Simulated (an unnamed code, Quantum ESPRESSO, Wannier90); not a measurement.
# Ballistic channels from Wannier functions: armchair graphene ribbon, 6 dimer lines, part 3 of 4

Aim: a Wannier model and the conductance steps that follow from it, for this wire: armchair graphene ribbon, 6 dimer lines.

Quantum ESPRESSO 7.5 and Wannier90 3.1.0; plane-wave DFT, PBE, GBRV ultrasoft pseudopotentials.

So far. Step 2 (Ground state): The run needed 18 iterations to bring the estimated error under 1e-07 Ry; the largest force on any atom, held or free, is 2.05 eV/Å.

**6. Wannier functions and transport**

Level of this step: maximally localised Wannier functions and ballistic conductance; plane-wave DFT, PBE, GBRV ultrasoft pseudopotentials (Wannier90).

After disentangling and localising, transport_mode = bulk builds principal layers from hoppings within dist_cutoff and counts open channels.

The input, wan.win:

```
num_wann = 12
num_bands = 44
num_iter = 200
num_print_cycles = 20
conv_tol = 1e-8
conv_window = 5
guiding_centres = true
dis_num_iter = 1500
dis_conv_tol = 1e-8
dis_win_min = -10.9451
dis_win_max = 10.0549
dis_froz_max = -1.1451
dis_froz_min = -3.9451
search_shells = 120
fermi_energy = -1.9451

transport = true
transport_mode = bulk
one_dim_axis = z
dist_cutoff = 16.94
dist_cutoff_mode = one_dim
tran_win_min = -4.0
tran_win_max = 2.0
tran_energy_step = 0.02

bands_plot = true
bands_num_points = 96
begin kpoint_path
G 0.0 0.0 0.0 Z 0.0 0.0 0.5
end kpoint_path

begin projections
C:py
end projections

begin unit_cell_cart
ang
  16.0367157471 0.0000000000 0.0000000000
  0.0000000000 9.0000000000 0.0000000000
  0.0000000000 0.0000000000 4.2600000000
end unit_cell_cart

begin atoms_frac
  C  -0.1917094640 0.0000000000 0.0000000000
  C  -0.0383418930 0.0000000000 0.0000000000
  C  0.1150256790 0.0000000000 0.0000000000
  H  0.2505723700 0.0000000000 0.0387323944
  H  -0.2505723700 0.0000000000 0.1279342723
  C  -0.1150256790 0.0000000000 0.1666666667
  C  0.0383418930 0.0000000000 0.1666666667
  C  0.1917094640 0.0000000000 0.1666666667
  C  -0.1150256790 0.0000000000 0.5000000000
  C  0.0383418930 0.0000000000 0.5000000000
  C  0.1917094640 0.0000000000 0.5000000000
  H  -0.2505723700 0.0000000000 0.5387323944
  H  0.2505723700 0.0000000000 0.6279342723
  C  -0.1917094640 0.0000000000 0.6666666667
  C  -0.0383418930 0.0000000000 0.6666666667
  C  0.1150256790 0.0000000000 0.6666666667
end atoms_frac

mp_grid = 1 1 8
begin kpoints
  0.0 0.0 0.0000000000
  0.0 0.0 0.1250000000
  0.0 0.0 0.2500000000
  0.0 0.0 0.3750000000
  0.0 0.0 0.5000000000
  0.0 0.0 0.6250000000
  0.0 0.0 0.7500000000
  0.0 0.0 0.8750000000
end kpoints
```

The run is started by

```console
$ OMP_NUM_THREADS=1 wannier90.x wan > wan.run.log
```

The log of the run:

```text
[banner, memory and clock lines left out]
+---------------------------------------------------+
             |                                                   |
             |                   WANNIER90                       |
             |                                                   |
             +---------------------------------------------------+
             |                                                   |
             |        Welcome to the Maximally-Localized         |
             |        Generalized Wannier Functions code         |
             |                             |
             |                                                   |
             |                                                   |
             |  Wannier90 Developer Group:                       |
             |    Giovanni Pizzi    (EPFL)                       |
             |    Valerio Vitale    (Cambridge)                  |
             |    David Vanderbilt  (Rutgers University)         |
             |    Nicola Marzari    (EPFL)                       |
             |    Ivo Souza         (Universidad del Pais Vasco) |
             |    Arash A. Mostofi  (Imperial College London)    |
             |    Jonathan R. Yates (University of Oxford)       |
             |                                                   |
             |  For the full list of Wannier90 3.x authors,      |
             |  please check the code documentation and the      |
             |  README on the GitHub page of the code            |
             |                                                   |
             |                                                   |
             |                                                   |
             |  [ref] "Wannier90 as a community code:            |
             |        new features and applications",            |
             |        165902 (2020).                             |
             |            |
             |                                                   |
             |  in any publications arising from the use of      |
             |                                                   |
             |  [ref] "Maximally Localized Generalised Wannier   |
             |         Functions for Composite Energy Bands"     |
             |         N. Marzari and D. Vanderbilt              |
             |         Phys. Rev. B 56 12847 (1997)              |
             |                                                   |
             |  [ref] "Maximally Localized Wannier Functions     |
             |         for Entangled Energy Bands"               |
             |         I. Souza, N. Marzari and D. Vanderbilt    |
             |         Phys. Rev. B 65 035109 (2001)             |
             |                                                   |
             |                                                   |
             | Copyright (c) 1996-2020                           |
             |        The Wannier90 Developer Group and          |
             |        individual contributors                    |
             |                                                   |
             |      Release: 3.1.0        5th March    2020      |
             |                                                   |
             | This program is free software; you can            |
             | redistribute it and/or modify it under the terms  |
             | of the GNU General Public License as published by |
             | the Free Software Foundation; either version 2 of |
             | the License, or (at your option) any later version|
             |                                                   |
             | This program is distributed in the hope that it   |
             | will be useful, but WITHOUT ANY WARRANTY; without |
             | even the implied warranty of MERCHANTABILITY or   |
             | FITNESS FOR A PARTICULAR PURPOSE. See the GNU     |
             | General Public License for more details.          |
             |                                                   |
             | You should have received a copy of the GNU General|
             | Public License along with this program; if not,   |
             | write to the Free Software Foundation, Inc.,      |
             | 675 Mass Ave, Cambridge, MA 02139, USA.           |
             |                                                   |
             +---------------------------------------------------+
[date or host left out]
             +---------------------------------------------------+

 ******************************************************************************
 * -> Using CODATA 2006 constant values                                       *
 *    (                      *
 * -> Using Bohr value from CODATA                                            *
 ******************************************************************************

 Running in serial (with parallel executable)

                                    ------
                                    SYSTEM
                                    ------

                              Lattice Vectors (Ang)
                    a_1    16.036716   0.000000   0.000000
                    a_2     0.000000   9.000000   0.000000
                    a_3     0.000000   0.000000   4.260000

                   Unit Cell Volume:     614.84768  (Ang^3)

                        Reciprocal-Space Vectors (Ang^-1)
                    b_1     0.391800   0.000000   0.000000
                    b_2     0.000000   0.698132   0.000000
                    b_3     0.000000   0.000000   1.474926

 *----------------------------------------------------------------------------*
 |   Site       Fractional Coordinate          Cartesian Coordinate (Ang)     |
 +----------------------------------------------------------------------------+
 | C    1  -0.19171   0.00000   0.00000   |   -3.07439   0.00000   0.00000    |
 | C    2  -0.03834   0.00000   0.00000   |   -0.61488   0.00000   0.00000    |
 | C    3   0.11503   0.00000   0.00000   |    1.84463   0.00000   0.00000    |
 | C    4  -0.11503   0.00000   0.16667   |   -1.84463   0.00000   0.71000    |
 | C    5   0.03834   0.00000   0.16667   |    0.61488   0.00000   0.71000    |
 | C    6   0.19171   0.00000   0.16667   |    3.07439   0.00000   0.71000    |
 | C    7  -0.11503   0.00000   0.50000   |   -1.84463   0.00000   2.13000    |
 | C    8   0.03834   0.00000   0.50000   |    0.61488   0.00000   2.13000    |
 | C    9   0.19171   0.00000   0.50000   |    3.07439   0.00000   2.13000    |
[...]
O_D=      0.3087789 O_OD=      9.7620998 O_TOT=     37.9679308 <-- SPRD
 Delta: O_D= -0.2196978E-01 O_OD= -0.4220105E+00 O_TOT= -0.4439803E+00 <-- DLTA
 Cycle:     40
[...]
Sum of centres and spreads (  0.391243, -3.690957, 16.889590 )    36.66495649

     40    -0.860E-02     0.4033025079       36.6649564949       3.55  <-- CONV
        O_D=      0.4685654 O_OD=      8.2993390 O_TOT=     36.6649565 <-- SPRD
 Delta: O_D=  0.8166307E-02 O_OD= -0.1677032E-01 O_TOT= -0.8604009E-02 <-- DLTA
 Cycle:     60
[...]
Sum of centres and spreads (  0.388128, -3.745358, 16.975002 )    36.56792314

     60    -0.226E-02     0.2040288464       36.5679231361       3.56  <-- CONV
        O_D=      0.5544241 O_OD=      8.1164468 O_TOT=     36.5679231 <-- SPRD
 Delta: O_D=  0.3308796E-02 O_OD= -0.5572055E-02 O_TOT= -0.2263260E-02 <-- DLTA
 Cycle:     80
[...]
Sum of centres and spreads (  0.386606, -3.762069, 17.006324 )    36.53358678

     80    -0.121E-02     0.1588177712       36.5335867839       3.58  <-- CONV
        O_D=      0.5944941 O_OD=      8.0420406 O_TOT=     36.5335868 <-- SPRD
 Delta: O_D= -0.7103674E-04 O_OD= -0.1141758E-02 O_TOT= -0.1212795E-02 <-- DLTA
 Cycle:    100
[...]
Sum of centres and spreads (  0.387078, -3.767273, 17.018719 )    36.52206930

    100    -0.339E-03     0.0936788606       36.5220693014       3.59  <-- CONV
        O_D=      0.6070841 O_OD=      8.0179331 O_TOT=     36.5220693 <-- SPRD
 Delta: O_D=  0.6428720E-03 O_OD= -0.9814111E-03 O_TOT= -0.3385392E-03 <-- DLTA

 Writing checkpoint file wan.chk... done

 Cycle:    120
[...]
Sum of centres and spreads (  0.387377, -3.769428, 17.027336 )    36.51751629

    120    -0.979E-04     0.0444829605       36.5175162854       3.61  <-- CONV
        O_D=      0.6114460 O_OD=      8.0090181 O_TOT=     36.5175163 <-- SPRD
 Delta: O_D=  0.5945679E-04 O_OD= -0.1573665E-03 O_TOT= -0.9790971E-04 <-- DLTA
 Cycle:    140
[...]
Sum of centres and spreads (  0.387141, -3.769835, 17.032773 )    36.51605564

    140    -0.482E-04     0.0313417063       36.5160556438       3.63  <-- CONV
        O_D=      0.6133388 O_OD=      8.0056647 O_TOT=     36.5160556 <-- SPRD
 Delta: O_D= -0.8666526E-04 O_OD=  0.3849544E-04 O_TOT= -0.4816982E-04 <-- DLTA
 Cycle:    160
[...]
Sum of centres and spreads (  0.387205, -3.770017, 17.035677 )    36.51561582

    160    -0.132E-04     0.0177360834       36.5156158214       3.64  <-- CONV
        O_D=      0.6137461 O_OD=      8.0048176 O_TOT=     36.5156158 <-- SPRD
 Delta: O_D=  0.5581240E-04 O_OD= -0.6898347E-04 O_TOT= -0.1317107E-04 <-- DLTA
 Cycle:    180
[...]
Sum of centres and spreads (  0.387263, -3.770137, 17.037485 )    36.51544884

    180    -0.338E-05     0.0088573077       36.5154488351       3.66  <-- CONV
        O_D=      0.6138087 O_OD=      8.0045880 O_TOT=     36.5154488 <-- SPRD
 Delta: O_D= -0.1095972E-04 O_OD=  0.7579557E-05 O_TOT= -0.3380166E-05 <-- DLTA
 Cycle:    200
[...]
Sum of centres and spreads (  0.387213, -3.770122, 17.038621 )    36.51539568

    200    -0.175E-05     0.0059401674       36.5153956844       3.68  <-- CONV
        O_D=      0.6139370 O_OD=      8.0044065 O_TOT=     36.5153957 <-- SPRD
 Delta: O_D= -0.1907278E-04 O_OD=  0.1732321E-04 O_TOT= -0.1749573E-05 <-- DLTA

 Writing checkpoint file wan.chk... done

 Final State
[...]
WF centre and spread    5  (  0.658155,  0.003870,  1.419248 )     5.92424209
  WF centre and spread    6  (  3.015217,  0.002103,  0.659916 )     1.59409140
  WF centre and spread    7  ( -1.816688, -0.127757,  1.420116 )     3.62840546
  WF centre and spread    8  (  1.500154, -2.730948,  3.550180 )     6.75715009
  WF centre and spread    9  (  3.015014,  0.002114,  2.180206 )     1.59340097
  WF centre and spread   10  ( -2.999289, -0.032102,  2.724281 )     1.52954368
  WF centre and spread   11  ( -0.608089, -0.006433,  2.716869 )     1.78557341
  WF centre and spread   12  (  1.439295, -0.008171,  2.662456 )     1.84038495
  Sum of centres and spreads (  0.387213, -3.770122, 17.038621 )    36.51539568

         Spreads (Ang^2)       Omega I      =    27.897052138
        ================       Omega D      =     0.613937024
                               Omega OD     =     8.004406522
    Final Spread (Ang^2)       Omega Total  =    36.515395684

 Writing checkpoint file wan.chk... done

 *---------------------------------------------------------------------------*
 |                               PLOTTING                                    |
 *---------------------------------------------------------------------------*

 Translated centres
    translation centre in fractional coordinate:  0.000000  0.000000  0.333333
  WF centre     1  ( -3.000911, -0.030955,  0.113015 )
  WF centre     2  ( -0.605379, -0.005290,  0.119845 )
  WF centre     3  (  1.441606, -0.008075,  0.175462 )
  WF centre     4  ( -1.651874, -0.828476, -0.702974 )
  WF centre     5  (  0.658155,  0.003870,  1.419248 )
  WF centre     6  (  3.015217,  0.002103,  0.659916 )
  WF centre     7  ( -1.816688, -0.127757,  1.420116 )
  WF centre     8  (  1.500154, -2.730948, -0.709820 )
  WF centre     9  (  3.015014,  0.002114,  2.180206 )
  WF centre    10  ( -2.999289, -0.032102,  2.724281 )
  WF centre    11  ( -0.608089, -0.006433,  2.716869 )
  WF centre    12  (  1.439295, -0.008171,  2.662456 )

 Calculating interpolated band-structure

 *---------------------------------------------------------------------------*
 |                              TRANSPORT                                    |
 *---------------------------------------------------------------------------*

 Calculation of Quantum Conductance and DoS: bulk mode

 Maximum imaginary part of the real-space Hamiltonian:     0.176550

     Maximum real part of the real-space Hamiltonian at each lattice point
            Lattice point R           Max |H_ij(R)|
                  -5                     0.000000
                  -4                     0.011804
                  -3                     0.093049
                  -2                     0.215526
                  -1                     2.132800
                   0                     4.130399
                   1                     2.132800
                   2                     0.215526
                   3                     0.093049
                   4                     0.011804
                   5                     0.000000

 Number of unit cells inside the principal layer:     4
 Number of Wannier Functions inside the principal layer:    48

 Calculating quantum conductance and density of states... done

 All done: wannier90 exiting
[key lines of the parts left out:]
|  Fermi energy (eV)                         :            -1.945             |
```

Read from the output:

- lead channels at the Fermi level, one spin: 7.70e-8
- total spread: 36.52 Å²
- gauge-invariant spread: 27.90 Å²
- largest misfit to plane-wave levels between mesh points, inside the frozen window: 0.007427 eV

Per spin. Quantum conductance of the perfect wire, open channels against energy, zero at the Fermi level:

```csv
energy (eV),"quantum conductance of the perfect wire, open channels"
-4.000,2
-3.800,3.00
-3.600,3
-3.400,3
-3.200,1.01
-3.000,3
-2.800,3
-2.600,3
-2.400,3
-2.200,3
-2.000,3
-1.800,3.00
-1.600,2.00
-1.400,1
-1.200,1
-1.020,1
-0.800,1
-0.600,1
-0.400,0.00211
-0.200,2.6e-7
0.000,7.7e-8
0.200,1.0e-7
0.400,9.6e-7
0.600,1.000
0.800,1
1.000,1
1.200,1
1.400,1
1.600,4.00
1.800,3
2.000,3
```

Wannier functions:

```csv
no.,x (Å),y (Å),z (Å),spread (Å²)
1,-3.001,-0.03095,0.113,1.526
2,-0.6054,-0.00529,0.1198,1.782
3,1.442,-0.008075,0.1755,1.84
4,-1.652,-0.8285,-0.703,6.715
5,0.6582,0.00387,1.419,5.924
6,3.015,0.002103,0.6599,1.594
7,-1.817,-0.1278,1.42,3.628
8,1.5,-2.731,3.55,6.757
9,3.015,0.002114,2.18,1.593
10,-2.999,-0.0321,2.724,1.53
11,-0.6081,-0.006433,2.717,1.786
12,1.439,-0.008171,2.662,1.84
```

The electronic bands at the labelled points (eV, zero at the Fermi level; v1 is the highest filled band, c1 the lowest empty one):

```csv
point,v4,v3,v2,v1,c1,c2,c3,c4
Γ,-3.85,-1.78,-1.55,-0.40,0.53,1.59,1.70,3.69
halfway,-3.52,-3.39,-2.27,-1.80,1.59,2.36,3.54,3.60
Z,-4.15,-4.15,-2.66,-2.65,2.17,2.18,4.41,4.45
```

Bands and channels are those of the Wannier model: bands that were not projected, and all outside the frozen window, are missing or only approximate.

Disentanglement stopped at its cap on iterations, so these spreads are not final.

At least 2 of the functions sit far from every atom, off the bonds: the outer window has let in states of the vacuum, so the basis is not the atomic one that was projected.

**7. Neighbour list from wannier90 -pp, with dis_froz_max − E_F = -2.0**

A sensitivity test on the input.

wan_w.win is the input of step 6 with these lines changed:

```diff
@@ -11,3 +11,3 @@
 dis_win_max = 10.0549
-dis_froz_max = -1.1451
+dis_froz_max = -3.9451
 dis_froz_min = -3.9451
```

The run is started by

```console
$ OMP_NUM_THREADS=1 wannier90.x -pp wan_w > wan_w.pp.log
```

**8. Overlaps and projections**

The follow-up step for that run.

The input, wan_w.p2w.in:

```
&inputpp
  prefix = 'nscf'
  outdir = './out'
  seedname = 'wan_w'
  write_mmn = .true.
  write_amn = .true.
  write_unk = .false.
/
```

The run is started by

```console
$ OMP_NUM_THREADS=1 mpirun -n 2 pw2wannier90.x -in wan_w.p2w.in > wan_w.p2w.out
```

(Continued in part 4 of 4.)

[Logs are printed without paths, hosts, clocks, repeated set-up lines and the standing remarks that a program may print on its own settings, such as how far it seeks lower states.]

[Hosts, paths, dates, database ids (printed as entryN), source tags and the programs' standing remarks are cut or masked in the printed files.]

[Maps of the electrostatic potential energy from the unnamed code leave out the sawtooth potential of an applied field or a dipole correction, so their vacuum need not be flat; planar profiles and work functions include it.]
